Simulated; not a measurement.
Computed with DFT PBE, scalar-relativistic, plane waves, PAW. All cells share a 420 eV cutoff and Γ-centred k meshes spaced at most about 0.3 Å⁻¹ (about 0.25 or finer for metals, 2π included). No spin polarisation.

Each guess is relaxed in cell and atoms at zero pressure, on a coarse mesh first where it starts far from rest and then on a converged one. The steps can't lower the symmetry of the start, but it can rise. Energies are static (0 K, no zero-point motion).

Two unrelaxed guesses for CsBe3Ag:

A.

Space group Cmmm (No. 65). a = 5.896 Å, b = 7.101 Å, c = 4.478 Å, α = 90.00°, β = 90.00°, γ = 90.00°
```json
{"atom": "Cs", "site": "2a", "symmetry": "mmm", "x": "0.0000", "y": "0.0000", "z": "0.0000"}
{"atom": "Be", "site": "2d", "symmetry": "mmm", "x": "0.0000", "y": "0.0000", "z": "0.5000"}
{"atom": "Be", "site": "4j", "symmetry": "m2m", "x": "0.5000", "y": "0.7571", "z": "0.5000"}
{"atom": "Ag", "site": "2b", "symmetry": "mmm", "x": "0.5000", "y": "0.0000", "z": "0.0000"}
```

B.

Space group Pm-3m (No. 221). a = 4.319 Å, b = 4.319 Å, c = 4.319 Å, α = 90.00°, β = 90.00°, γ = 90.00°
```
atom  site  symmetry       x       y       z
  Cs    1a      m-3m  0.0000  0.0000  0.0000
  Be    3c    4/mm.m  0.0000  0.5000  0.5000
  Ag    1b      m-3m  0.5000  0.5000  0.5000
```

Problem. Which guess leads to the lower structure, and by how much?

Solution. B ends lower, by 219 meV/atom. A: Cmmm at 18.7 Å³/atom → Cmmm at 21.7 Å³/atom; B: Pm-3m at 16.1 Å³/atom → Pm-3m (antiperovskite type) at 21.0 Å³/atom. Counting all near atoms (those within 1.25 times the shortest distance at each site; a plus sign parts nearer from farther groups; a slash parts the counts of unlike sites), the end of A has Cs 2+4, Be 2/2+2, Ag 8 and the end of B has Cs 12+8, Be 2, Ag 6. End of A. Conventional cell: a = 6.013 Å, b = 6.607 Å, c = 5.465 Å. Around Cs lie 2 Be at 2.73 Å, 2 Ag at 3.01 Å, 2 Ag at 3.30 Å, 4 Be at 3.52 Å, 8 Be at 4.20 Å and 4 Cs at 4.47 Å; around Be on a site of symmetry mmm lie 2 Be at 2.22 Å and 2 Cs at 2.73 Å; Ag has 4 Be at 2.94 Å, 2 Cs at 3.01 Å and 2 Cs at 3.30 Å; 1 more site not described. End of B. Conventional cell: a = 4.719 Å. Cs is surrounded by 12 Be at 3.34 Å, 8 Ag at 4.09 Å and 6 Cs at 4.72 Å; Be has 2 Ag at 2.36 Å, 4 Cs at 3.34 Å and 8 Be at 3.34 Å; around Ag lie 6 Be at 2.36 Å and 8 Cs at 4.09 Å.

Cells without such a test can be saddle points. Shaken at random and relaxed again, the end of B came back. Neither end is the lowest form computed: that has space group P4/mmm (No. 123) and lies 257 meV/atom below the better end. Even the lowest of the cells shown lies +0.88 eV/atom against the elements. Some candidate types were left out of the draw beforehand, so a known form may be missing.
